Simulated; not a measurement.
Zincblende SnS, relaxed with r2SCAN. It is cubic, F-43m (No. 216); conventional cell a = 6.480 Å, 34.02 Å³ an atom. Around Sn lie 4 S at 2.81 Å; around S lie 4 Sn at 2.81 Å.

4 runs of a plane-wave code on this cell differ in the functional (and in the settings that go with it). Levels are in eV from each run's valence top; v1 is the last filled band, c1 the first empty one.

Run A, mean stress +0.2 GPa (compression positive):

| point | v4 | v3 | v2 | v1 | c1 | c2 |
| --- | --- | --- | --- | --- | --- | --- |
| Γ | -5.47 | -2.95 | -2.95 | -2.95 | 2.94 | 2.94 |
| X | -8.35 | -4.25 | -4.25 | -0.70 | 1.09 | 6.00 |
| U | -8.28 | -4.77 | -4.03 | -0.49 | 2.33 | 4.91 |

Run B, mean stress 0.0 GPa (compression positive):

| point | v4 | v3 | v2 | v1 | c1 | c2 |
| --- | --- | --- | --- | --- | --- | --- |
| Γ | -5.02 | -2.72 | -2.72 | -2.72 | 1.88 | 1.88 |
| X | -7.73 | -3.93 | -3.93 | -0.63 | 0.14 | 4.79 |
| U | -7.67 | -4.40 | -3.72 | -0.48 | 1.35 | 3.81 |

Run C, mean stress +0.8 GPa (compression positive):

| point | v4 | v3 | v2 | v1 | c1 | c2 |
| --- | --- | --- | --- | --- | --- | --- |
| Γ | -4.97 | -2.49 | -2.49 | -2.49 | 1.77 | 1.77 |
| X | -7.44 | -3.67 | -3.67 | -0.60 | 0.10 | 4.52 |
| U | -7.38 | -4.13 | -3.46 | -0.47 | 1.27 | 3.59 |

Run D, mean stress +0.2 GPa (compression positive):

| point | v4 | v3 | v2 | v1 | c1 | c2 |
| --- | --- | --- | --- | --- | --- | --- |
| Γ | -5.37 | -2.90 | -2.90 | -2.90 | 2.29 | 2.29 |
| X | -8.23 | -4.18 | -4.18 | -0.66 | 0.47 | 5.30 |
| U | -8.16 | -4.68 | -3.96 | -0.47 | 1.69 | 4.24 |

Q: Match the runs to PBE, r2SCAN, HSE06, PBE0.

A: A is PBE0, B is r2SCAN, C is PBE, D is HSE06. In order of the gap: PBE 0.10, r2SCAN 0.14, HSE06 0.47, PBE0 1.09 eV.

All values are calculated for a non-magnetic cell, which may be hypothetical.

The runs are scalar-relativistic, without spin-orbit coupling.

The stress of a hybrid is loosely converged in these runs.

Gaps or overlaps of about a tenth of an eV are at the limit of these meshes: between the points read a gap can be smaller or closed.

Wall times with 2 atoms in the input: PBE band structure, 2.6 s; r2SCAN single point, 4.5 s; PBE relaxation, 8.2 s; r2SCAN relaxation, 8.2 s; HSE06 single point, 62 s; PBE0 single point, 62 s. They ran on 2 threads of Arm Neoverse V2. Launch command: `dft run input.yaml --threads 2 --pin off --max-ram 2211MiB --backend cpu --events-out ev --progress --plain --runs-dir out`. The times give a sense of scale, and aren't a controlled comparison. The hosts were shared, and the program was a development build.
